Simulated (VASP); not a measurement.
# A VASP 6.6.1 relaxation on SiC

INCAR

```
LWAVE = .FALSE.
ISMEAR = -1
NELM = 120
LREAL = .FALSE.
METAGGA = RTPSS
ENCUT = 600
EDIFFG = -0.05
ISIF = 3
LASPH = .TRUE.
EDIFF = 1E-7
PREC = Accurate
ISPIN = 2
IBRION = 2
MAGMOM = -3 3 3 3
NBANDS = 16
NSW = 40
SIGMA = 0.02
LCHARG = .FALSE.
```

KPOINTS

```
KPOINTS created by Atomic Simulation Environment
0
Gamma
8 8 8
0 0 0
```

POSCAR

```
C  Si
 1.0000000000000000
     1.5268486063000000    0.8815264539000000    4.9866666666999997
    -1.5268486063000000    0.8815264539000000    4.9866666666999997
     0.0000000000000000   -1.7630529077999999    4.9866666666999997
 C   Si
   2   2
Cartesian
  0.0000000000000000 -0.0000000000000000  6.5450000000437489
 -0.0000000000000000  0.0000000000000000  8.4150000000562493
  0.0000000000000000  0.0000000000000001 14.0250000000937494
  0.0000000000000000  0.0000000000000000  0.9350000000062499
```

The recommended PBE PAW datasets give the neutral cell 16 valence electrons.

Command

```
mpirun -np 1 vasp_std
```

OSZICAR

```
N       E                     dE             d eps       ncg     rms          rms(c)
DAV:   1     0.685722093281E+02    0.68572E+02   -0.82325E+03  4616   0.109E+03
DAV:   2    -0.138830580561E+02   -0.82455E+02   -0.73119E+02  6432   0.273E+02
DAV:   3    -0.187779925350E+02   -0.48949E+01   -0.47682E+01  6576   0.623E+01
DAV:   4    -0.189294098496E+02   -0.15142E+00   -0.15086E+00  6136   0.139E+01
DAV:   5    -0.189340013096E+02   -0.45915E-02   -0.45895E-02  6712   0.220E+00    0.185E+01
DAV:   6    -0.310051142271E+02   -0.12071E+02   -0.35818E+01  5216   0.601E+01    0.119E+01
DAV:   7    -0.313491626145E+02   -0.34405E+00   -0.31250E+00  5552   0.137E+01    0.647E+00
DAV:   8    -0.312685960331E+02    0.80567E-01   -0.10946E+00  5872   0.740E+00    0.249E+00
DAV:   9    -0.313117817906E+02   -0.43186E-01   -0.11778E-01  5208   0.274E+00    0.122E+00
DAV:  10    -0.313175981718E+02   -0.58164E-02   -0.19134E-02  5496   0.102E+00    0.446E-01
...
DAV:   8    -0.307022177878E+02    0.21628E-04   -0.83736E-05  5936   0.650E-02    0.354E-02
DAV:   9    -0.307022241529E+02   -0.63651E-05   -0.21335E-05  5120   0.269E-02    0.166E-02
DAV:  10    -0.307022407535E+02   -0.16601E-04   -0.14081E-05  4720   0.246E-02    0.486E-03
DAV:  11    -0.307022426796E+02   -0.19261E-05   -0.23755E-06  5280   0.100E-02    0.267E-03
DAV:  12    -0.307022429681E+02   -0.28845E-06   -0.12459E-07  5664   0.223E-03    0.615E-04
DAV:  13    -0.307022430199E+02   -0.51860E-07   -0.18485E-08  3320   0.931E-04
   2 F= -.30702243E+02 E0= -.30701962E+02  d E =0.616556E+00  mag=    -0.0000
       N       E                     dE             d eps       ncg     rms          rms(c)
DAV:   1    -0.309967680991E+02   -0.29453E+00   -0.34192E+00  4160   0.110E+01    0.110E+00
   3 F= -.30996768E+02 E0= -.30995923E+02  d E =-.169022E-02  mag=     0.0000
```

Standard output (part)

```
POSCAR found type information on POSCAR C Si
 POSCAR found :  2 types and       4 ions
 LDA part: xc-table for (None), standard interpolation
 POSCAR, INCAR and KPOINTS ok, starting setup
 WAVECAR not read
 entering main loop
 curvature:   0.00 expect dE= 0.000E+00 dE for cont linesearch  0.000E+00
 search vector abs. value=  0.200E+02
 bond charge predicted
 trial-energy change:    0.616556  1 .order   -8.835711  -19.959365    2.287944
 step:   0.8972(harm=  0.8972)  dis= 0.53487  next Energy=   -40.272158 (dE=-0.895E+01)
 bond charge predicted
 hard stop encountered!  aborting job ...
|     The electronic self-consistency was not achieved in the given           |
|     number of steps (NELM). The forces and other quantities evaluated       |
|     might not be reliable so examine the results carefully. If you find     |
|     spurious results, we suggest increasing NELM, if you were close to      |
|     convergence or switching to a different ALGO or adjusting the           |
|     density mixing parameters otherwise.                                    |
 soft stop encountered!  aborting job ...
 deleting file STOPCAR
```

| ionic step | ΔE (meV/atom) | volume (Å³) | largest force (eV/Å) | pressure (GPa) | electronic steps |
| --- | --- | --- | --- | --- | --- |
| 1 | 0.0 | 40.27 | 12.358 | 33.65 | 17 |
| 2 | 154.1 | 53.33 | 2.619 | 3.27 | 13 |
| 3 | 80.5 | 51.92 | 3.708 | -0.61 | 1 |

It was cut off at its time limit.

The run took about 16 min on one core of a shared host (Intel Xeon 6975P-C) and held 0.38 GiB at most.
